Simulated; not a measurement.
# Os/LiH/Al: conductance against the thickness of the layer, part 3 of 7

Aim: the conductance of Os/LiH/Al junctions as the barrier thickens. The lower electrode is Os hcp(0001), the upper one Al fcc(111); the barrier is LiH rock salt(111) (Li and Li faces). In the first transport cell, after relaxation, the nearest pair of electrode and barrier is Os–Li at 2.61 Å, along the normal, at the lower face and Al–Li at 2.71 Å, along the normal, at the upper one. All share a net of side 2.835 Å, which strains the lower electrode by +3.1 %, the upper one by -0.8 % and the barrier by +0.0 %, against typed lattice constants near PBE's. The first steps treat the bulk electrodes alone.

PBE DFT, plane waves, PAW files (the session's first sound run).

So far. Step 4 (Relaxing the interfaces): The largest force component on a free atom ends at 0.023 eV/Å. At one or more of this run's solves the program warned of density in the dipole ramp over its bound, where dipole, forces and levels can be off.

## (5) T(E) of the junction

This step: PBE DFT, plane waves, PAW files; ballistic transmission by layer matching between semi-infinite leads.

System of this step: Os/LiH/Al. The cell holds 28 atoms: 11 Os, 5 Li, 4 H and 8 Al. Cell: a = 2.835 Å, b = 2.835 Å, c = 66.295 Å, α = 90.0°, β = 90.0°, γ = 120.0°. Regions: left electrode, 11 atoms (11 Os); barrier, 9 atoms (5 Li and 4 H); right electrode, 8 atoms (8 Al). Vacuum lies along c.

The relaxed core is set between ideal electrode layers (this cell holds 9 atomic planes between the electrodes; where that differs from the relaxed slab, whole periods were copied in or cut out without a new relaxation), which the solver continues as semi-infinite leads. A wide energy window on a coarse mesh (18×18) shows where the Fermi level lies against the barrier's bands; the projected density of states shows how far the metals' states reach in.

Contents of input.yaml:

```yaml
crystal:
  lattice:
    - [2.835, 0.0, 0.0]
    - [-1.4175, 2.4551820197, 0.0]
    - [0.0, 0.0, 66.295291538]
  atoms:
    - { symbol: Os, position: [0.0, 0.0, 0.1055881924] }
    - { symbol: Os, position: [0.33333333, 0.66666667, 0.137858062] }
    - { symbol: Os, position: [0.0, 0.0, 0.1701279315] }
    - { symbol: Os, position: [0.33333333, 0.66666667, 0.2023978011] }
    - { symbol: Os, position: [0.0, 0.0, 0.2346676707] }
    - { symbol: Os, position: [0.33333333, 0.66666667, 0.2669375402] }
    - { symbol: Os, position: [0.0, 0.0, 0.2992074098] }
    - { symbol: Os, position: [0.33333333, 0.66666667, 0.3314772793] }
    - { symbol: Os, position: [0.0, 0.0, 0.3637471489] }
    - { symbol: Os, position: [0.33333333, 0.66666667, 0.3960170184] }
    - { symbol: Os, position: [0.0, 0.0, 0.4274224796] }
    - { symbol: Li, position: [0.0, 0.0, 0.4668043422] }
    - { symbol: H, position: [0.33333333, 0.66666667, 0.4844276544] }
    - { symbol: Li, position: [0.66666667, 0.33333333, 0.5017781839] }
    - { symbol: H, position: [0.0, 0.0, 0.5195428478] }
    - { symbol: Li, position: [0.33333333, 0.66666667, 0.5365761731] }
    - { symbol: H, position: [0.66666667, 0.33333333, 0.5544901029] }
    - { symbol: Li, position: [0.0, 0.0, 0.571393723] }
    - { symbol: H, position: [0.33333333, 0.66666667, 0.5897626176] }
    - { symbol: Li, position: [0.66666667, 0.33333333, 0.6063667007] }
    - { symbol: Al, position: [0.66666667, 0.33333333, 0.6472776831] }
    - { symbol: Al, position: [0.0, 0.0, 0.6829780983] }
    - { symbol: Al, position: [0.33333333, 0.66666667, 0.7182170498] }
    - { symbol: Al, position: [0.66666667, 0.33333333, 0.7534560014] }
    - { symbol: Al, position: [0.0, 0.0, 0.7886949529] }
    - { symbol: Al, position: [0.33333333, 0.66666667, 0.8239339045] }
    - { symbol: Al, position: [0.66666667, 0.33333333, 0.859172856] }
    - { symbol: Al, position: [0.0, 0.0, 0.8944118076] }
kpoints:
  mp_grid: { grid: [12, 12, 1] }
scf:
  occupations: { method: fermi_dirac, width: 0.1 }
  max_iter: 150
hamiltonian:
  xc: pbe
output:
  transmission:
    kmesh: [18, 18]
    e_range: [-2, 3]
    de: 0.1
    leads: [[4, 6], [24, 25]]
  dos: { projected: true, e_range: [-6, 5], de: 0.05 }
  write_potential: true
  write_density: true
  volumetric_format: npy
  elf: true
```

Run with:

```console
$ dft run input.yaml --threads 4 --pin off --max-ram 10240MiB --backend cpu --events-out ev --progress --plain --runs-dir out
```

Numbers of over 12 decimals in the logs are rounded to 6 here.

The program printed:

```text
[...]
Crystal: 28 atoms, lattice volume = 461.444 Å³
Basis set: ecut = 420 eV, 9077 PW (Γ)
Bands: 138, of which v1, the nominal top of the filled ones, is band 110 counted from 1 (109 counted from 0)
Symmetry: 6 space group operations
[...]
k-points: 19 of 144 (time reversal used)
[...]
SCF iter   1: F=—  HF=-130618.055719 eV  |F-HF|=—  |Δ(HF+E_count)|=         —  Δρ=1.45e-2  dr2=4.49e2  ethr=1.77e-3  ⟨swp⟩=9.3  Hψ=12122  notcnv=0  defer=15
[...]
SCF iter  10: F=-130617.181850 eV  HF=-130617.181850 eV  |F-HF|=1.20e-8  |Δ(HF+E_count)|=   1.83e-9  Δρ=9.77e-7  dr2=1.42e-8  ethr=4.57e-11  ⟨swp⟩=2.3  Hψ=4911  notcnv=0
SCF 1 converged in 10 iterations: F = -130617.181850 eV  dr2 = 1.42e-8
[...]
transmission: 215 of 2146 steps passed
transmission: 430 of 2146 steps passed
[...]
transmission: 2146 of 2146 steps passed
WARN: The output density's exchange-correlation potential varies sharply where the density is thin. Do not read a vacuum level from v_tot or v_xc, or from such a field of the output density. On a cell that repeats whose density bears no net charge and no dipole along the vacuum's axis use v_es (v_loc + v_h of the components); under efield.dipole_correction with no amplitude use v_es + v_field, which holds any externa [...]
SCF converged after 10 iterations
Free energy (F): -130617.181850 eV
[...]
Internal energy: -130616.790249 eV  (E = F + TS)
E sigma→0 (E₀):  -130616.986049 eV
Entropy (-TS):   -0.391601 eV (-13.986 meV/atom)
Fermi energy:    10.561572 eV
[...]
--- Band table (eV; the first three rows and the last of 19) ---
  k-point 0: bands = [... 106 lower, 9.0115, 9.3744, 9.3744, 9.4079, 9.8396, 9.8716, 9.8716, 10.4142, ... 24 higher]
  k-point 1: bands = [... 106 lower, 9.0246, 9.2987, 9.3322, 9.5164, 9.5610, 9.8201, 9.8497, 9.8841, ... 24 higher]
  k-point 2: bands = [... 106 lower, 9.2438, 9.2758, 9.3257, 9.5319, 9.5866, 9.8765, 9.8783, 10.0128, ... 24 higher]
  k-point 18: bands = [... 106 lower, 9.7400, 9.8539, 10.0505, 10.4696, 10.9849, 11.1100, 11.1478, 11.2124, ... 24 higher]
--- Transmission ---
  basis      : 61 plane waves across, 58 finite elements along
  points     : 37, standing for a mesh of 18 x 18
  energies   : 51 from -2.000000 to 3.000000 eV about the Fermi level, 0.100000 eV apart; the leads are filled to 0.000000 eV, and channels, transmission and decay are at 0.000000 eV
  crystal 0  : Os2, at the sites [4, 6], period 4.2787 Å, over 21.39 Å; its Hamiltonian steps by up to 39.4 meV: too much for a lead, lay more layers or, if its atoms are ordered, name the step of that order
    offset         : up to 0.0000 Å between an atom of the period and one for which it stands
    channels       : 1.246914e0 a spin
    conductance    : none, the energies end too early or step too widely for 300 K: set another output.transmission.e_range or a lower de, or, where they end at an eighth of basis.ecutwfc, a higher one
    slowest decay  : 0.0589 /Å at (0.2778, 0.0556)
  crystal 1  : Al1, at the sites [24, 25], period 2.3362 Å, over 16.35 Å; its Hamiltonian steps by up to 15.6 meV
[...]
channels       : 1.336420e0 a spin
[...]
slowest decay  : 0.1084 /Å at (0.3333, 0.3333)
  junction   : crystal 0 to crystal 1, 18.07 to 50.42 Å
    transmission   : 2.101795e-2 a spin
[...]
```

Wall time 2.3 min (4 threads of Arm Neoverse V2, shared host); peak memory 2.3 GiB.

This step gave:

* free energy: -130617.1818 eV
* Fermi energy: 10.56 eV
* level to which the leads are filled: 0 eV from the Fermi level
* transmission at the Fermi level (a spin, zone mean): 0.02102
* channels of the lower lead: 1.247
* channels of the upper lead: 1.336
* potential step in the lower lead: 39.4 meV
* potential step in the upper lead: 15.6 meV

One spin. Transmission, zone mean against energy, zero at the Fermi level:

energy (eV), transmission, zone mean and a bar:
```
    -2.00      0.000 
    -1.80      0.000 
    -1.70      0.000 
    -1.50      0.000 
    -1.30      0.000 
    -1.10      0.000 
    -1.00      0.000 
    -0.80      0.001 
    -0.60      0.001 
    -0.40      0.001 
    -0.30      0.001 
    -0.10      0.005 
     0.00      0.021 #
     0.10      0.009 #
     0.20      0.019 #
     0.40      0.013 #
     0.60      0.056 ###
     0.80      0.008 
     0.90      0.005 
     1.10      0.007 
     1.30      0.043 ###
     1.40      0.078 #####
     1.60      0.125 ########
     1.80      0.150 #########
     2.00      0.237 ###############
     2.10      0.247 ###############
     2.30      0.275 #################
     2.50      0.323 ####################
     2.70      0.393 ########################
     2.80      0.462 ############################
     2.90      0.489 ##############################
     3.00      0.449 ############################
```

One spin. Open channels, zone mean against energy, zero at the Fermi level:

| energy (eV) | lower lead | upper lead |
| --- | --- | --- |
| -2.00 | 1.45 | 1.10 |
| -1.80 | 1.64 | 1.05 |
| -1.50 | 1.34 | 1.10 |
| -1.30 | 1.25 | 1.17 |
| -1.00 | 1.31 | 1.26 |
| -0.80 | 1.45 | 1.21 |
| -0.60 | 1.32 | 1.28 |
| -0.30 | 1.27 | 1.23 |
| -0.10 | 1.19 | 1.28 |
| 0.00 | 1.25 | 1.34 |
| 0.10 | 1.30 | 1.37 |
| 0.40 | 1.19 | 1.45 |
| 0.60 | 1.48 | 1.48 |
| 0.90 | 1.32 | 1.48 |
| 1.10 | 1.26 | 1.58 |
| 1.30 | 1.96 | 1.54 |
| 1.60 | 1.83 | 1.63 |
| 1.80 | 2.02 | 1.65 |
| 2.00 | 1.71 | 1.67 |
| 2.30 | 1.68 | 1.69 |
| 2.50 | 0.991 | 1.74 |
| 2.80 | 0.759 | 1.82 |
| 3.00 | 0.741 | 1.93 |

Transmission over k1 and k2. At 0.0000 eV from the Fermi level; zeros and values more than six decades under the largest are shown at that floor.

log10 of the mean of each cell; the least values stand at a floor. Values, 12 rows by 16 columns:
```
-0.5 -1.9 -3.4 -3.3 -5.2 -5.5 -3.3 -3.4 -1.3 -0.6 -2.9 -4.4 -5.4 -5.3 -4.4 -2.8
-3.3 -3.2 -3.5 -4.0 -4.2 -4.1 -4.0 -3.7 -4.3 -3.2 -3.2 -4.2 -5.4 -6.3 -6.2 -4.6
-2.2 -5.2 -4.6 -3.9 -3.3 -3.2 -3.3 -3.2 -3.7 -3.7 -4.4 -2.7 -2.5 -3.1 -5.8 -5.5
-2.7 -5.5 -4.4 -3.5 -3.2 -3.3 -3.3 -3.3 -3.3 -3.2 -3.6 -4.4 -2.9 -3.1 -4.3 -4.3
-0.8 -3.2 -3.8 -3.5 -3.2 -3.3 -3.6 -3.7 -3.7 -3.4 -3.3 -3.4 -3.8 -3.2 -3.1 -0.8
-0.6 -1.9 -3.9 -4.0 -3.3 -3.3 -3.5 -3.9 -3.0 -3.7 -3.4 -3.2 -3.5 -3.9 -3.9 -0.8
-0.5 -0.6 -3.2 -3.4 -3.6 -3.3 -3.3 -3.5 -3.8 -3.8 -3.5 -3.3 -3.2 -3.6 -3.5 -3.3
-3.3 -3.1 -3.4 -3.6 -4.5 -3.8 -3.3 -3.3 -3.4 -3.5 -3.4 -3.3 -3.3 -3.6 -4.5 -3.5
-2.2 -5.2 -5.5 -2.7 -2.5 -3.1 -4.1 -3.4 -3.3 -3.2 -3.2 -3.2 -3.3 -3.7 -4.6 -5.3
-2.7 -5.2 -6.3 -6.3 -2.9 -3.1 -3.3 -3.4 -4.6 -3.6 -3.6 -3.6 -3.9 -6.3 -3.5 -3.2
-0.8 -3.2 -4.8 -5.6 -5.5 -4.3 -2.9 -0.8 -2.1 -3.3 -3.6 -5.8 -5.0 -3.3 -3.6 -2.1
-0.5 -0.6 -3.3 -2.7 -2.3 -2.8 -2.9 -0.4 -0.8 -0.6 -3.2 -2.7 -2.3 -2.7 -3.2 -0.5
```
Columns: k1 (b1) from -0.5 to 0.444; rows upwards: k2 (b2) from -0.5 to 0.444.

Open channels of the lower lead over k1 and k2. At 0.0000 eV from the Fermi level.

Ten even steps from '0' (0.00) to '9' (3.00):
```
393333333933333333
333330033333333333
333303330333333333
333036666303333333
330366666663033333
330366666666303333
333366666666633333
333066666666660333
993336666966663339
333306666666666033
333333666666666333
333330366666666303
333333036666666303
333333330366663033
333333333303330333
333333333333003333
333333333933333339
933333333933333333
```
Columns: k1 (b1) from -0.5 to 0.444; rows upwards: k2 (b2) from -0.5 to 0.444.

Open channels of the upper lead over k1 and k2. At 0.0000 eV from the Fermi level.

Ten even steps from '_' (0.00) to '@' (3.00):
```
**--****------****--********--******
********--------**********@@----@@**
--****--------------****--**--__--**
------------------------------------
------------------------------**@@**
--------------------------------****
****--------------------------******
******------------------------******
**--**--------------------------**--
********------------------------****
********--------------------------**
--****------------------------------
--**@@**----------------------------
------------------------------------
--**--__--**--****--------------****
****@@----@@**********--------******
********--********--****------****--
******--------**********--------****
```
Columns: k1 (b1) from -0.5 to 0.444; rows upwards: k2 (b2) from -0.5 to 0.444.

Projected DOS an atom over height of the atomic layer and energy from the Fermi level. Layers: Os Os Os Os Os Os Os Os Os Os Os Li H Li H Li H Li H Li Al Al Al Al Al Al Al Al; projections on atoms miss part of the total, and the computed bands can run out at the top of the range; a column is the mean of 2 neighbouring layers, the last of those left over.

Ten even steps from '_' (0.00 states/eV) to '@' (1.88 states/eV), each cell a mean:
```
____________________________
____________________________
____________________........
............________::::::::
........::....______::::::::
--++****++::......__::::::::
%%%%##%%%%--________........
**++++++++::________::::::::
**--======::________::....::
==--------::________::....::
++--------::________::..::::
==----------________::::::::
**++++++++--________........
%%**##****--________........
@@******####________::::::::
**######**--________........
**########--__..____........
==========::......__........
**########--................
==++++++++::................
==========::................
++++++++**::................
```
Columns: height of the atomic layer (Å) from 8.07 to 58.1 (not evenly spaced); rows upwards: energy from the Fermi level (eV) from -6 to 5.

Electrostatic potential energy in the ca plane at fractional y = 1.000, with atoms of Os and Li and H and Al within 0.2 Å of it. With pseudopotentials it is smooth inside the atoms' cores, unlike the true potential.

Ten even steps from '0' (-46 eV) to '9' (12 eV), each cell a mean:
```
99997200048999996100269974469999998579999997
88998522379988998422589997789999999999999999
76789876799866799877899999999999999999999999
54689999999754689999999999999999999999999999
65689988899755789988999999999999999999999999
87899744589877898644699998899999999999999999
99998410159999997200379986579999999889999998
99997200048999995100169973369999997249999997
```
Columns run along c (16.0 Å, from fractional 0.33 to 0.57 of the cell; values clipped at the 3rd and 97th percentile), rows up along a (2.8 Å). Atoms in or near the plane, at fractional coordinates: Os at (0.36, 0.00), Os at (0.43, 0.00), Li at (0.47, 0.00), H at (0.52, 0.00).

ELF in the ca plane at fractional y = 1.000, with atoms of Os and Li and H and Al within 0.2 Å of it. It is the smooth field of the valence electrons, not physical close to the nuclei.

Ten even steps from '0' (0.20 × 1e-1) to '9' (9.98 × 1e-1), each cell a mean:
```
32332565642322233655633117920000289999510000
22233356533322233465423201102320059997201320
23223233233233223233223310036751004652003774
34322333332234223333333321268961000110003897
33323322232233223223333320148861002320003886
22233344323222233344323300004531027885102552
22332466633322233566533204510110179999411110
32332553642322223644643129940000399999610001
```
Columns run along c (16.0 Å, from fractional 0.33 to 0.57 of the cell), rows up along a (2.8 Å). Atoms in or near the plane, at fractional coordinates: Os at (0.36, 0.00), Os at (0.43, 0.00), Li at (0.47, 0.00), H at (0.52, 0.00).

Valence density in the ca plane at fractional y = 1.000, with atoms of Os and Li and H and Al within 0.2 Å of it. It is the smooth field of the valence electrons, not physical close to the nuclei.

Ten steps, logarithmic in the rise over the least value, from '0' (0.0 e/Å³) to '9' (6.9 e/Å³), each cell a mean:
```
24553100002885000000001122222221012222222111
12332100111331111000001122222222222222222222
01111001111001111100001122222222222222222222
00000011221101122110001222222222222222222222
00110001221001121100001222222222222222222222
12221001111111111000001122222222222222222222
23442100001674000000001122222221112222222112
24653100003997100000000112222221012222222111
```
Columns run along c (16.0 Å, from fractional 0.51 to 0.75 of the cell), rows up along a (2.8 Å). Atoms in or near the plane, at fractional coordinates: H at (0.52, 0.00), Li at (0.57, 0.00), Al at (0.68, 0.00).

At the Fermi level the transmission is 0.021, as a zone mean for one spin on this coarse mesh. At the Fermi level the layers of this cell's barrier hold from 0.0015 to 0.077 states an eV and atom. In the worse lead the potential repeats within 39 meV, which the program flags as too much for a lead, so G carries that doubt.

(Part 3 of 7 ends here.)

[Logs are printed without paths, hosts, clocks, repeated set-up lines and the standing remarks that a program may print on its own settings, such as how far it seeks lower states.]

[Hosts, paths, dates, database ids (printed as entryN), source tags and the programs' standing remarks are cut or masked in the printed files.]
